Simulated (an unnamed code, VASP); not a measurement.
# Cross-check of MgO between VASP and the unnamed code

One calculation is typed for both programs; each brings its own data sets. How far apart do they land? The cell is taken from a series of runs on this material, whose earlier steps may have relaxed, scaled, displaced or heated it; both programs get it as it stands.

Calculated with the unnamed code; plane waves, with VASP 6.6.1 beside it; HSE06.

## (1) Set-up

It takes space group I4/mmm (No. 139, tetragonal). The conventional cell has a = 3.070 Å, b = 3.070 Å, c = 4.143 Å, α = 90.00°, β = 90.00°, γ = 90.00°. Mg has 6 O at 2.07 to 2.17 Å nearest. O has 6 Mg at 2.07 to 2.17 Å nearest. Farther neighbours and most contacts between anions are not listed.

Structure file:

```cif
data_structure
_symmetry_space_group_name_H-M 'P 1'
_symmetry_Int_Tables_number 1
_cell_length_a 3.0700
_cell_length_b 3.0700
_cell_length_c 4.1432
_cell_angle_alpha 90.000
_cell_angle_beta 90.000
_cell_angle_gamma 90.000
_cell_volume 39.05
loop_
_atom_site_label
_atom_site_type_symbol
_atom_site_fract_x
_atom_site_fract_y
_atom_site_fract_z
_atom_site_occupancy
Mg1 Mg 0.00000 0.00000 0.00000 1
Mg2 Mg 0.50000 0.50000 0.50000 1
O3 O 0.00000 0.00000 0.50000 1
O4 O 0.50000 0.50000 0.00000 1
```

## (2) the unnamed code: single point, HSE06

The unnamed code runs on its PAW soft_1 files.

A single point takes one fixed geometry, so differences don't come from the geometry; what else differs is listed under the comparison.

File input.yaml:

```yaml
crystal:
  lattice:
    - [3.06995414, 0.0, 0.0]
    - [0.0, 3.06995414, 0.0]
    - [0.0, 0.0, 4.1431727243]
  atoms:
    - { symbol: Mg, position: [0.0, 0.0, 0.0] }
    - { symbol: Mg, position: [0.5, 0.5, 0.5] }
    - { symbol: O, position: [0.0, 0.0, 0.5] }
    - { symbol: O, position: [0.5, 0.5, 0.0] }
kpoints:
  mp_grid: { grid: [6, 6, 5] }
scf:
  occupations: { method: fermi_dirac, width: 0.02 }
hamiltonian:
  xc: hse06
  pseudopotentials: { kind: paw, paw: { folder: soft_1 } }
basis:
  ecutwfc: 600
output:
  forces: true
  stress: true
```

Run with:

```
> dft run input.yaml --threads 8 --pin off --max-ram 18432MiB --backend cpu --events-out ev --progress --plain --runs-dir out
```

Numbers of over 12 decimals in the logs are rounded to 6 here.

The log of the run:

```text
Warning: output.stress: scf.convergence.dr2_threshold = 1e-7 eV (the SCF's general default) is looser than the 4e-10 eV advised for a printed stress (1e-10 eV for each atom of the cell: 4). What an SCF threshold leaves in a stress goes as its square root, and in the free energy as the threshold itself, and one threshold admits the most on a small cell: [figures from the program's tests cut] Set scf.convergence.dr2_threshold to 4e-10 eV or tighter. The threshold is an SCF's pass mark: one that does not reach it within its budget of iterations ends unconverged, or closes short of it on a stop that the run arms, and scf.convergence.dr2_threshold's page says what that costs each kind of run
Warning: output.stress: scf.exx.energy_threshold = 1e-6 eV is looser than the 4e-8 eV advised for a stress under a hybrid functional (1e-8 eV for each atom of the cell: 4). Every SCF of the exchange loop can meet its threshold on dr2 while the loop round them stops early: no threshold on dr2 bounds what that leaves in the stress. Set scf.exx.energy_threshold to 4e-8 eV or tighter. The threshold is the loop's pass mark: a loop that does not reach it within its budget of cycles ends unconverged, and scf.exx.energy_threshold's page has the law
Engine: dft, aarch64-unknown-linux-gnu
Pseudopotentials: kind: paw
Pseudopotential: Mg, paw, valence charge 10, recommended cutoff 420 eV (normal), soft_1/Mg.paw
Pseudopotential: O, paw, valence charge 6, recommended cutoff 420 eV (normal), soft_1/O.paw
Functional definition: HSE06
  parameter a = 0.25
  parameter omega = 0.11/bohr
  exchange = pbe_x - a*pbe_x_sr(omega) + a*exact_x_sr(omega)
  correlation = pbe_c
Crystal: 4 atoms, lattice volume = 39.048 Å³
Basis set: ecut = 600 eV, 1305 PW (Γ), exchange–correlation on 50×50×72 points (8 copies of the dense FFT grid, shifted against one another)
Bands: 20, of which v1, the nominal top of the filled ones, is band 16 counted from 1 (15 counted from 0)
Symmetry: 32 space group operations
Space group: I4/mmm (ITA 139), of the structure as read, at distance tolerance 3.4e-5 Å
k-points: 30 of 180
Non-local potential: Mg, projectors of the file, l = 0: 3, l = 1: 2, l = 2: 1
Non-local potential: O, projectors of the file, l = 0: 2, l = 1: 2, l = 2: 1
PAW form: soft (Blöchl's): semilocal exchange-correlation on the pseudo side does not see the compensation charge
PAW frozen core: Mg, regenerated for the run's functional, and the local potential with it (the file was generated under x = pbe(κ = 0.804, μ = 0.219515), c = pbe(β = 0.066725))
PAW frozen core: O, regenerated for the run's functional, and the local potential with it (the file was generated under x = pbe(κ = 0.804, μ = 0.219515), c = pbe(β = 0.066725))
PAW one-centre angular grid: Mg, 110 points (default); XC on 96 Gauss nodes
PAW one-centre angular grid: O, 110 points (default); XC on 96 Gauss nodes
Initial density: superposition of atomic densities (chi_scale 0.1, normalization cell, long waves kept (reshape's long-wave potential 0.00 eV rms))
Initial wavefunctions: pseudopotential atomic-orbital guess
Functional: x = pbe(κ = 0.804, μ = 0.219515), c = pbe(β = 0.066725), warm-up for x = pbe(κ = 0.804, μ = 0.219515) + 0.25 (exact − pbe) at short range (hse, ω = 0.207870 Å⁻¹), c = pbe(β = 0.066725); HSE06 as pw.x's `hse` composes it (authors' and Libxc's form: `xc: wpbeh`)
SCF iter   1: F=—  HF=-4988.144120 eV  |F-HF|=—  |Δ(HF+E_count)|=         —  Δρ=7.07e-2  dr2=1.02e0  ethr=1.00e-1  ⟨swp⟩=6.1  Hψ=1810  notcnv=0
preconditioner: auto → none  [insulator: Δε(μ)=3.882 eV  Ē_g=15.343 eV  σ=0.020 eV  W_gap=1.00  n_scr=14 (ndim 8)  ℏωp=23.8 eV  f_vac=0.000  D(μ)=0.00/eV (n_scr^D=0)]
SCF iter   2: F=—  HF=-4988.155897 eV  |F-HF|=—  |Δ(HF+E_count)|=   1.18e-2  Δρ=2.75e-2  dr2=1.81e-1  ethr=3.19e-3  ⟨swp⟩=3.4  Hψ=1517  notcnv=0  defer=6
iter 3 solved again at ethr=2.32e-5 eV; its pass at ethr=5.66e-4 eV (dr2=7.43e-3 eV) is discarded
SCF iter   3: F=—  HF=-4988.253121 eV  |F-HF|=—  |Δ(HF+E_count)|=   9.72e-2  Δρ=5.51e-3  dr2=7.36e-3  ethr=2.32e-5  ⟨swp⟩=4.1  Hψ=2719  notcnv=1  defer=16
SCF iter   4: F=-4988.260702 eV  HF=-4988.260704 eV  |F-HF|=2.84e-6  |Δ(HF+E_count)|=   7.58e-3  Δρ=5.57e-4  dr2=1.15e-4  ethr=2.30e-5  ⟨swp⟩=3.5  Hψ=1512  notcnv=0  defer=4
SCF 1 stopped early in 4 iterations: F = -4988.260702 eV  dr2 = 1.15e-4
  greatest PAW one-centre occupation: 1.000 electrons in one spin orbital (limit 2), on the Mg atom at site 1 (counted from 0), in its partial waves of l = 0
Initial density: handed on by an earlier stage of this run
Initial wavefunctions: those handed on with the density
Functional: x = pbe(κ = 0.804, μ = 0.219515) + 0.25 (exact − pbe) at short range (hse, ω = 0.207870 Å⁻¹), c = pbe(β = 0.066725); HSE06 as pw.x's `hse` composes it (authors' and Libxc's form: `xc: wpbeh`)
Exchange kernel: α = 0.2500, screened, ω = 0.2079 Å⁻¹, Wigner–Seitz truncation, v(0) = 1044.1137 eV·Å³, q-mesh 6×6×5, nearest image of the exchange supercell L = 18.42 Å, pair-density grid 18×18×24, without the augmentation charges, whose exchange is taken in its separable form by FFT convolution over the k-point mesh (sized by the pseudopotential files, 25×25×36 at the most), smooth part of the exact exchange by density-matrix convolution
Frozen-core exchange: fock
SCF iter   1: F=—  HF=-4988.624347 eV  |F-HF|=—  |Δ(HF+E_count)|=         —  Δρ=8.46e-3  dr2=1.59e-2  ethr=3.59e-6  ⟨swp⟩=5.4  Hψ=2544  notcnv=0
preconditioner: auto → none  [insulator: Δε(μ)=5.940 eV  Ē_g=17.896 eV  σ=0.020 eV  W_gap=1.00  n_scr=14 (ndim 8)  ℏωp=23.8 eV  f_vac=0.000  D(μ)=0.00/eV (n_scr^D=0)]
SCF iter   2: F=—  HF=-4988.618639 eV  |F-HF|=—  |Δ(HF+E_count)|=   5.71e-3  Δρ=3.58e-3  dr2=2.26e-3  ethr=3.59e-6  ⟨swp⟩=3.4  Hψ=1745  notcnv=0
SCF iter   3: F=—  HF=-4988.624710 eV  |F-HF|=—  |Δ(HF+E_count)|=   6.07e-3  Δρ=1.45e-3  dr2=9.09e-4  ethr=3.59e-6  ⟨swp⟩=3.6  Hψ=1512  notcnv=0  defer=1
SCF iter   4: F=—  HF=-4988.624446 eV  |F-HF|=—  |Δ(HF+E_count)|=   2.64e-4  Δρ=6.21e-5  dr2=9.65e-6  ethr=2.75e-6  ⟨swp⟩=3.0  Hψ=1269  notcnv=0
SCF iter   5: F=—  HF=-4988.624505 eV  |F-HF|=—  |Δ(HF+E_count)|=   5.95e-5  Δρ=1.80e-4  dr2=1.20e-5  ethr=1.91e-9  ⟨swp⟩=4.4  Hψ=2249  notcnv=0
SCF iter   6: F=-4988.624500 eV  HF=-4988.624502 eV  |F-HF|=2.17e-6  |Δ(HF+E_count)|=   3.19e-6  Δρ=2.38e-5  dr2=5.29e-7  ethr=1.91e-9  ⟨swp⟩=4.0  Hψ=1520  notcnv=0
SCF 2 stopped early in 6 iterations: F = -4988.624500 eV  dr2 = 5.29e-7
hybrid outer 1: dexx = +7.526e-3 eV, tail = 6.88e-5 eV
Exchange kernel: α = 0.2500, screened, ω = 0.2079 Å⁻¹, Wigner–Seitz truncation, v(0) = 1044.1137 eV·Å³, q-mesh 6×6×5, nearest image of the exchange supercell L = 18.42 Å, pair-density grid 18×18×24, without the augmentation charges, whose exchange is taken in its separable form by FFT convolution over the k-point mesh (sized by the pseudopotential files, 25×25×36 at the most), smooth part of the exact exchange by density-matrix convolution
Frozen-core exchange: fock
SCF iter   1: F=—  HF=-4988.624421 eV  |F-HF|=—  |Δ(HF+E_count)|=         —  Δρ=5.27e-5  dr2=5.70e-7  ethr=1.08e-6  ⟨swp⟩=3.0  Hψ=1238  notcnv=0
preconditioner: auto → none  [insulator: Δε(μ)=5.968 eV  Ē_g=17.888 eV  σ=0.020 eV  W_gap=1.00  n_scr=14 (ndim 8)  ℏωp=23.8 eV  f_vac=0.000  D(μ)=0.00/eV (n_scr^D=0)]
SCF iter   2: F=—  HF=-4988.624422 eV  |F-HF|=—  |Δ(HF+E_count)|=   7.85e-7  Δρ=3.44e-5  dr2=2.79e-7  ethr=1.65e-9  ⟨swp⟩=4.1  Hψ=1973  notcnv=0
SCF iter   3: F=—  HF=-4988.624422 eV  |F-HF|=—  |Δ(HF+E_count)|=   5.28e-8  Δρ=8.71e-6  dr2=1.27e-8  ethr=8.20e-10  ⟨swp⟩=3.2  Hψ=1299  notcnv=0
SCF iter   4: F=-4988.624422 eV  HF=-4988.624422 eV  |F-HF|=3.97e-10  |Δ(HF+E_count)|=   9.90e-8  Δρ=1.33e-6  dr2=3.74e-10  ethr=1.75e-11  ⟨swp⟩=4.2  Hψ=1918  notcnv=0  defer=2
SCF 3 converged in 4 iterations: F = -4988.624422 eV  dr2 = 3.74e-10
  Residual-converged pass: ⟨swp⟩=2.1  Hψ=910  notcnv=0  max |occ|·‖R‖ = 2.4e-6 eV (tolerance 2.4e-6 eV)  dr2=3.76e-10  dr2_onsite=2.37e-10  max |Δocc| = 0.0e0
hybrid outer 2: dexx = +2.539e-7 eV, tail = 3.30e-8 eV, Δε = 1.37e-3 eV (about 5.97e-5 eV left of the loop's levels)
hybrid SCF converged: 2 outer / 10 inner (+4 warm-up), last move |dexx| = 2.54e-7 eV, tail = 3.30e-8 eV
Stability not checked: this state was not tested for a lower state beside it, because the functional holds exact exchange (a hybrid, or Hartree-Fock), whose exchange loop this test does not read (fock_operator; see scf.lower_state_search)
Free energy (F): -4988.624422 eV
Frozen-core exchange: fock
Harris-Foulkes:  -4988.624422 eV  (|F-HF|=3.97e-10)
Internal energy: -4988.624422 eV  (E = F + TS)
E sigma→0 (E₀):  -4988.624422 eV
Fermi energy:    9.323946 eV
--- Per-component energies (eV) ---
  E_band       = -699.839667
  E_kinetic    = 486.903607
  E_local      = -3445.373033  (includes V_loc(G=0)·N_el)
  E_nonlocal   = 489.582445
  E_hartree    = 1147.298460
  E_xc         = -161.883486
  E_vxc        = -205.417680  (∫ρ·V_xc dr)
  E_exx        = -142.690568  (= α·E_x^exact, valence–valence)
  E_paw        = -822.917303  (= ΣΔE_a)
  E_vpaw       = -34.750762  (= ΣTr[D̂ρ^β])
  E_aug_tail   = 0.000371  (compensation charges beyond the density's cutoff)
  E_ewald      = -2539.421832
  E_core_change = -0.123082  (= ΣΔE_core)
  E_smearing   = -0.000000  (= −TS)
  E_closure    = 0.000000  (closes the sum)
  Σ components = -4988.624422   (vs F -4988.624422, Δ=-1.82e-12)
--- Forces (eV/Å), atoms counted from 1 ---
  atom   1  Mg     0.00000000    -0.00000000     0.00000000
  atom   2  Mg     0.00000000     0.00000000    -0.00000000
  atom   3  O      0.00000000     0.00000000     0.00000000
  atom   4  O      0.00000000    -0.00000000     0.00000000
  max |Σ_I F_I| component: 2.54e-29 eV/Å
--- Stress (GPa, compression-positive) ---
       -9.650677       0.000000       0.000000
        0.000000      -9.650677       0.000000
        0.000000       0.000000      -1.857070
  P = ⅓ Tr σ = -7.0528 GPa (-70.528 kbar)
--- Band table (eV; the first three rows and the last of 30) ---
  k-point 0: bands = [... 12 lower, 4.7632, 6.1822, 6.3332, 6.3332, 12.3005, 16.7546]
  k-point 1: bands = [... 12 lower, 4.8899, 5.4822, 6.1545, 6.1545, 13.1368, 17.1086]
  k-point 2: bands = [... 12 lower, 5.2411, 5.2411, 5.7208, 5.7208, 14.8736, 16.6172]
  k-point 29: bands = [... 12 lower, 3.8172, 3.8172, 4.3480, 4.3480, 19.0630, 19.0630]
  guard bands above this table: 2 of the run's 20 bands. The solve was not asked for them (output.publish_guard_bands: true or output.eigenvalues: true publishes all)
```

Together with a second run for the bands (not shown), it took 5.5 min on 8 threads of Arm Neoverse N1, shared host.

The run ends at a pressure of -7.05 GPa.

[end of part 1 of 2]

[Lines on the potential files, build, host, timing and source positions are cut from VASP's logs without a mark.]

[Logs are printed without paths, hosts, clocks, repeated set-up lines and the standing remarks that a program may print on its own settings, such as how far it seeks lower states.]

[Hosts, paths, dates, database ids (printed as entryN), source tags and the programs' standing remarks are cut or masked in the printed files.]

[VASP runs that did not converge can be left out without a line of their own.]
